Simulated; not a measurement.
rocksalt-structured GdSe

The computed numbers are results of PBE+U (U_eff = 6 eV on Gd 4f), scalar-relativistic (collinear spin) in a plane-wave PAW code at 420 eV, Γ-centred 8×8×8 mesh, 0.05 eV Gaussian smearing. The datasets are the program's generated set soft_2.

```cif
data_structure
_symmetry_space_group_name_H-M 'P 1'
_symmetry_Int_Tables_number 1
_cell_length_a 4.1324
_cell_length_b 4.1324
_cell_length_c 4.1324
_cell_angle_alpha 60.000
_cell_angle_beta 60.000
_cell_angle_gamma 60.000
_cell_volume 49.90
loop_
_atom_site_label
_atom_site_type_symbol
_atom_site_fract_x
_atom_site_fract_y
_atom_site_fract_z
_atom_site_occupancy
Gd1 Gd 0.50000 0.50000 0.50000 1
Se1 Se 0.00000 0.00000 0.00000 1
```

The start was a prototype's sites filled with these elements; the Crystallography Open Database holds the compound in this structure.

The geometry is fixed. Moments are started on Gd in several ways. q is the propagation vector of an order in a doubled cell, in units of this cell's reciprocal vectors; doubled cells take an equivalent mesh or are counted from a ferromagnetic run in the same cell, unless said otherwise. Energies count from the first row, the state in which the cell was relaxed.

The starts:
- ferromagnetic
- no spin polarisation
- antiparallel, q = (0, 0, 1/2)
- antiparallel, q = (0, 1/2, 1/2)

Task: Which start ends lowest?

Result: Lowest: antiparallel, q = (0, 0, 1/2).

```tsv
start	largest typed moment (μB)	ΔE (meV/atom)	gap on the mesh (eV)	P (GPa)	final spin moments (μB)
ferromagnetic	7.80*	0.0	metal	0.0	Gd 7.10
no spin polarisation	0.00	4621.0	metal	8.0	none
antiparallel, q = (0, 0, 1/2)	7.00*	-10.3	metal	0.0	Gd 7.13, -7.13
antiparallel, q = (0, 1/2, 1/2)	7.00*	1.3	metal	0.0	Gd 7.08, -7.08
```

A star marks runs that didn't start from the typed moments alone: they went on from the state of an earlier run.

The row without spin polarisation prices the pairing of the open shell's electrons, in one of several fillings that the shell can take under U, not a magnetic ordering energy.

Only orders that fit these small cells were tried, so the real crystal's order may be another.

These numbers lack spin–orbit coupling. Site moments are of spin, integrated over atomic spheres.

Timing: 6 of the runs behind this (inputs of 2 to 4 atoms) took 7.2 s to 1.9 min of wall time each (median 18 s), on 2 threads of Arm Neoverse N1. Launch command: `dft run input.yaml --threads 2 --pin off --max-ram 3072MiB --backend cpu --events-out ev --progress --plain --runs-dir out`. The hosts were shared with other jobs. The program was a development build.
